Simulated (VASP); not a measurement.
Set up this calculation in VASP 6.6.1, as the native input.

```
Task                   : relaxation of cell and atoms
Functional             : PBEsol
Potentials or basis    : VASP PAW PBE potentials, release 64 (Cd, Te)
Cutoff                 : 600 eV
k mesh                 : 9 × 9 × 4
Occupations            : gaussian, width 0.02 eV
Spin                   : no spin polarisation
Dipole correction      : no
Further INCAR settings : ALGO = Fast; EDIFF = 1e-06; IBRION = 2; EDIFFG = -0.005; NSW = 100; ISIF = 3
```

The structure of CdTe lies in POSCAR:

```
CdTe
1.0
    4.6410850500      0.0000000000      0.0000000000
   -2.3205425300      4.0192975600      0.0000000000
    0.0000000000      0.0000000000      7.5768411800
Cd Te
2 2
Direct
    0.3333333300      0.6666666700      0.0000000000
    0.6666666700      0.3333333300      0.5000000000
    0.3333333300      0.6666666700      0.3850000000
    0.6666666700      0.3333333300      0.8850000000
```

The cell was built by a generator and needn't be a form met in nature.

These files were run (other wordings do the same):

INCAR

```
SYSTEM = CdTe
PREC = Accurate
ENCUT = 600
EDIFF = 1E-6
ISMEAR = 0
SIGMA = 0.02
LREAL = .False.
LASPH = .True.
NELM = 80
ALGO = Fast
ISIF = 3
LWAVE = .False.
LCHARG = .False.
GGA = PS
IBRION = 2
NSW = 100
EDIFFG = -0.005
```

KPOINTS

```
Automatic mesh
0
Gamma
  9 9 4
  0 0 0
```

Potentials or basis: VASP PAW PBE potentials, release 64 (Cd, Te).

Launch:

```bash
$ cat potpaw_PBE.64/Cd/POTCAR potpaw_PBE.64/Te/POTCAR > POTCAR
$ mpirun -np 1 vasp_std > vasp.out
```

It gave:

```json
{
 "Relaxed volume": "34.28 Å³/atom",
 "Relaxed cell": "a = 4.587 Å, b = 4.587 Å, c = 7.526 Å, α = 90.00°, β = 90.00°, γ = 120.00°",
 "Space group after relaxing (to 0.05 Å)": "P6_3mc (No. 186)",
 "Energy gained by relaxing": "8.7 meV/atom",
 "Ionic steps": "13",
 "Pressure after relaxing": "0.0 GPa",
 "Band gap on the k mesh": "0.68 eV, direct"
}
```

Caveat: the PAW data sets were made with another functional, which shifts forces and pressure a little; spin-orbit coupling is left out, which moves the levels of the heavy elements.

It took 9.7 min on 1 thread of AMD EPYC 9R45 (Zen 5) (shared host), peak memory 0.37 GiB.
